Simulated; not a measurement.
All numbers below come from an electronic-structure code, DFT PBE, scalar-relativistic, plane waves, PAW. Cutoff 420 eV, Γ-centred 14×14×14 mesh (9-atom cell), Gaussian smearing of 0.02 eV, no spin polarisation.

Energies over the elements count from the elements' standard structures at the same level (O₂ as a molecule), with no fitted energy shifts. The references include grey tin.

Problem. Find a candidate tetragonal narrow-gap semiconductor made of Hf, O and Sn, with a gap near 0.5 eV, a formation energy near −2.01 eV/atom and about 11 Å³ per atom, in a cell of 9 atoms.

Solution. HfSn2O6, space group I4/mmm (No. 139). Hf has 8 O at 2.22 Å; around Sn lie 8 O at 2.22–2.23 Å; O on a site of symmetry -4m2 has 4 Sn at 2.22 Å and 6 O at 2.57 Å; around O on a site of symmetry 2mm lie 2 Hf at 2.22 Å, 2 Sn at 2.23 Å and 6 O at 2.55–2.57 Å.

```cif
data_structure
_symmetry_space_group_name_H-M 'I4/mmm'
_symmetry_Int_Tables_number 139
_cell_length_a 3.6281
_cell_length_b 3.6281
_cell_length_c 15.3892
_cell_angle_alpha 90.000
_cell_angle_beta 90.000
_cell_angle_gamma 90.000
_cell_volume 202.57
loop_
_atom_site_label
_atom_site_type_symbol
_atom_site_symmetry_multiplicity
_atom_site_Wyckoff_symbol
_atom_site_fract_x
_atom_site_fract_y
_atom_site_fract_z
_atom_site_occupancy
Hf1 Hf 2 a 0.00000 0.00000 0.00000 1
Sn1 Sn 4 e 0.50000 0.50000 0.16651 1
O1 O 4 d 0.00000 0.50000 0.25000 1
O2 O 8 g 0.50000 0.00000 0.41725 1
```

- Volume per atom: 11.25 Å³
- Density: 8.39 g/cm³
- Energy over the elements: −2.010 eV/atom
- Gap on the 14×14×14 mesh of the 9-atom cell: 0.48 eV

The cell was found from a structure generator's guess, not taken from experiment. The answer needn't be unique; the calculation gave this one.

Spin–orbit coupling, which can matter for Hf, is left out. Kohn–Sham gaps at this level usually fall short of measured ones. Symmetry constrained the relaxation, so the result can be a saddle point. Another cell of HfSn2O6 relaxed alike, in P-3m1, lies 14 meV/atom lower, so this cell isn't the stable form at this level.

Wall-clock times with 9 atoms in the input, where recorded: PBE single point, 16 s; PBE cell relaxation (3 runs), 66 s to 6.1 min each. They ran on one thread of Intel Xeon at 2.7 GHz. Launch command: `dft run input.yaml --threads 1 --pin off --max-ram 2560MiB --backend cpu --events-out ev --progress --plain --runs-dir out`. This isn't a like-for-like benchmark. The hosts were shared, and the program was a development build.
